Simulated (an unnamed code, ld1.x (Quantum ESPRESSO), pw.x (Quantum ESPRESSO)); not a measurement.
## Equation-of-state test of one TM potential (manganese (Mn))

manganese, norm-conserving Troullier–Martins (Kleinman–Bylander form), made with ld1.x (Quantum ESPRESSO) 7.5 (PBE, scalar-relativistic). Core [Ar], reference 3d5 4s0 4p0 (charge +2). Waves: 4p (bound, empty): rc 2.90 bohr; 3d (bound): rc 1.80 bohr; 4s (bound, empty): rc 2.00 bohr. Local part: the s channel. Core correction: a·sin(br)/r model core, default radius (core density twice the valence density).

Crystal test: diamond Mn in pw.x 7.5, no spin, 9³ k-points, Fermi–Dirac smearing 0.01 Ry, cutoffs 145/580 Ry. The reference is all-electron LAPW (unnamed code) with the same functional, mesh and smearing; V0 and B0 come from Birch–Murnaghan fits to the pressures at five volumes. Errors are pseudo minus all-electron; Δ is the rms difference of the E(V) curves that follow from these fits, minima aligned, over ±6 % about the mean V0. Mesh and smearing are coarse, so the numbers serve the comparison and aren't converged zero-temperature values; the lattice is a test structure that the element need not adopt. Spin polarisation and strong correlation are left out, which matters for this element.

```csv
V (Å³/atom),P all-electron (GPa),P pseudo (GPa)
14.429,8.26,19.67
14.808,3.88,14.47
15.188,0.04,9.86
15.568,-3.33,5.79
15.947,-6.29,2.18
```

All-electron: a0 = 4.953 Å (V0 = 15.19 Å³/atom), B0 = 143.7 GPa.

Pseudopotential: mean pressure error (GPa): +9.88. The pressure does not cross zero within the volumes sampled, so no fit is given. The largest radius (2.90 bohr) exceeds half the bond length (2.03 bohr), so the spheres overlap, which is one possible source of error among others. This is a poor potential for the solid.

At the middle volume, how do free energy and pressure move when the wave cutoff is lowered (ecutrho kept at four times it)?

```csv
cutoff (Ry),shift of F (meV/atom),shift of P (GPa)
65,+805.4,-59.87
87,+19.6,-0.68
116,+11.3,+0.05
```

The run at the middle volume (35 k-points, 11 iterations) took about 75 s on one core of a shared host (AMD EPYC 7R43 64-Core Processor, 256 threads, 1004 GiB, load 164).
